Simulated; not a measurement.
Method: DFT PBE, scalar-relativistic, plane waves, PAW. All cells share a 420 eV cutoff and Γ-centred k meshes spaced at most about 0.3 Å⁻¹ (about 0.25 or finer for metals, 2π included). No spin polarisation.

Each guess is relaxed in cell and atoms at zero pressure, on a coarse mesh first where it starts far from rest and then on a converged one. The steps can't lower the symmetry of the start, but it can rise. Energies are static (0 K, no zero-point motion).

Two unrelaxed guesses for Tl2SiI2:

A.

Space group I4/mmm (No. 139). a = 4.529 Å, b = 4.529 Å, c = 15.969 Å, α = 90.00°, β = 90.00°, γ = 90.00°
| atom | site | symmetry | x | y | z |
| --- | --- | --- | --- | --- | --- |
| Tl | 4d | -4m2 | 0.0000 | 0.5000 | 0.2500 |
| Si | 2a | 4/mmm | 0.0000 | 0.0000 | 0.0000 |
| I | 4e | 4mm | 0.0000 | 0.0000 | 0.3413 |

B.

Space group I4/mmm (No. 139). a = 4.545 Å, b = 4.545 Å, c = 15.160 Å, α = 90.00°, β = 90.00°, γ = 90.00°
```json
{"atom": "Tl", "site": "4e", "symmetry": "4mm", "x": "0.0000", "y": "0.0000", "z": "0.3430"}
{"atom": "Si", "site": "2a", "symmetry": "4/mmm", "x": "0.0000", "y": "0.0000", "z": "0.0000"}
{"atom": "I", "site": "4e", "symmetry": "4mm", "x": "0.0000", "y": "0.0000", "z": "0.1360"}
```

Question: Which guess leads to the lower structure, and by how much?

Answer: B ends lower, by 0.32 eV/atom. A: I4/mmm at 32.8 Å³/atom → I4/mmm at 35.3 Å³/atom; B: I4/mmm at 31.3 Å³/atom → I4/mmm at 37.4 Å³/atom. The shortest distance is 3.02 Å (Tl–Tl) in the end of A and 3.05 Å (Si–I) in the end of B. End of A. Conventional cell: a = 4.276 Å, c = 19.314 Å. Tl is surrounded by 4 Tl at 3.02 Å and 4 I at 3.71 Å; Si has 8 I at 3.51 Å and 4 Si at 4.28 Å (long contacts); I has 4 Si at 3.51 Å, 1 I at 3.58 Å, 4 Tl at 3.71 Å and 4 I at 4.28 Å. End of B. Conventional cell: a = 4.393 Å, c = 19.404 Å. Tl has 1 Tl at 3.28 Å, 4 I at 3.41 Å and 4 Si at 3.51 Å; around Si lie 2 I at 3.05 Å and 8 Tl at 3.51 Å; I has 1 Si at 3.05 Å and 4 Tl at 3.41 Å.

Ends held by symmetry can be saddle points. Even the lowest of the cells shown lies +0.04 eV/atom against the elements. No dispersion correction is applied, so the spacing and binding between layers, chains or molecules are poorly described (I4/mmm at 37.4 Å³/atom), and this can change margins and order among such cells. These runs have no spin–orbit coupling, which can matter for I and Tl. Some candidate types were left out of the draw beforehand, so a known form may be missing.
